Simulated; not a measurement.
# Is this Pd2PtS6 structure a true minimum?

The structure comes from a generated guess, relaxed at this level; another structure or a mixture of phases may lie lower.

Computed with DFT PBE, scalar-relativistic, plane waves, PAW. Settings: cutoff 420 eV, Γ-centred mesh 6×6×6 on the computed 9-atom cell, Gaussian smearing of 0.02 eV; no spin polarisation.

The cell below (9 atoms, space group R-3 (No. 148)) is relaxed within its symmetry.

```yaml
crystal:
  lattice:
    - [3.08566, 1.78151, 6.28468]
    - [-3.08566, 1.78151, 6.28468]
    - [0.00000, -3.56302, 6.28468]
  atoms:
    - { symbol: Pd, position: [0.33335, 0.33335, 0.33335] }
    - { symbol: Pd, position: [0.66665, 0.66665, 0.66665] }
    - { symbol: Pt, position: [0.00000, 0.00000, 0.00000] }
    - { symbol: S, position: [0.06547, 0.73251, 0.39861] }
    - { symbol: S, position: [0.39861, 0.06547, 0.73251] }
    - { symbol: S, position: [0.73251, 0.39861, 0.06547] }
    - { symbol: S, position: [0.93453, 0.26749, 0.60139] }
    - { symbol: S, position: [0.26749, 0.60139, 0.93453] }
    - { symbol: S, position: [0.60139, 0.93453, 0.26749] }
```

For the test it was strained at random (σ = 1.5 % a component), the atoms were moved at random (σ = 0.15 Å), and all was relaxed again on a coarse 4×4×4 mesh (in the run’s order of axes) with 0.10 eV smearing, with no symmetry imposed.

Weakly bound directions are ill-defined at this level, which has no dispersion term. These runs have no spin–orbit coupling, which can matter for Pt.

Task: Does it come back?

Result: It returns, within 1 meV/atom of the unmoved cell on that mesh and with the same symmetry when read at 0.1 Å (P-1 at 0.01 Å, so small strains and shifts remain). So it is stable against the distortions that fit this cell and that this random move excites. Modes that don't fit the cell aren't tested.

Wall times with 9 atoms in the input, where recorded: PBE single point, 5.7 s; PBE cell relaxation (2 runs), 37 s to 1.7 min each. They ran on one thread of Intel Xeon 6975P-C (Granite Rapids). Launch command: `dft run input.yaml --threads 1 --pin off --max-ram 2560MiB --backend cpu --events-out ev --progress --plain --runs-dir out`. This isn't a like-for-like benchmark. The hosts were shared with other jobs. The program was a development build.
